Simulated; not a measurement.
## Lattice vibrations of Si3GeO8 at Γ

These are results of DFT PBE, scalar-relativistic, plane waves, PAW, not measurements. Cutoff 420 eV, 6×6×4 k-points (Γ-centred), fixed occupations. No spin polarisation. Phonons by linear response, acoustic sum rule imposed.

Equilibrium structure at this level:
```
Si Ge O
1.0
     5.01184    0.00000    0.00000
     0.00000    5.01184    0.00000
     0.00000    0.00000    7.47473
Si Ge O
3 1 8
Direct
  0.00000 0.00000 0.50000
  0.50000 0.00000 0.74230
  0.00000 0.50000 0.25770
  0.50000 0.50000 0.00000
  0.74918 0.89562 0.62053
  0.24105 0.37981 0.13492
  0.62019 0.24105 0.86508
  0.10438 0.74918 0.37947
  0.37981 0.75895 0.86508
  0.89562 0.25082 0.37947
  0.25082 0.10438 0.62053
  0.75895 0.62019 0.13492
```

The cell was found from a structure generator's guess, not taken from experiment. Modes under 40 cm⁻¹ are poorly fixed.

Q: Is this structure stable against zone-centre distortions?

A: Yes, at Γ: no optical mode is imaginary. Strains and other wave vectors aren't tested by this run.

Q: List the optical modes at Γ without the LO field (i marks imaginary ones).

A:
| frequency (THz) | degeneracy | IR intensity of the level ((D/Å)²/amu) |
| --- | --- | --- |
| 1.16 | 2 | 0.02 |
| 4.13 | 2 | 0.84 |
| 7.07 | 1 | 0.71 |
| 7.68 | 2 | 1.62 |
| 7.90 | 1 | 0.00 |
| 9.34 | 2 | 0.15 |
| 9.76 | 1 | 4.63 |
| 9.95 | 1 | 0.00 |
| 10.32 | 1 | 0.00 |
| 11.27 | 1 | 0.00 |
| 11.63 | 1 | 7.28 |
| 12.28 | 1 | 2.26 |
| 12.43 | 2 | 19.58 |
| 15.40 | 1 | 2.16 |
| 17.22 | 1 | 0.00 |
| 19.05 | 2 | 9.42 |
| 20.46 | 1 | 0.07 |
| 23.23 | 2 | 5.48 |
| 28.63 | 2 | 46.75 |
| 28.81 | 1 | 50.23 |
| 30.59 | 2 | 59.62 |
| 30.72 | 1 | 0.00 |
| 32.42 | 1 | 8.97 |
| 33.31 | 1 | 0.00 |

Timing: the PBE phonon run behind this took 14 min of wall time on one thread of AMD EPYC 9R45 (Zen 5), with a peak memory of 2.4 GiB. Command: `dft run input.yaml --threads 1 --pin off --max-ram 2560MiB --backend cpu --events-out ev --progress --plain --runs-dir out`. The host was shared, and the program was a development build.
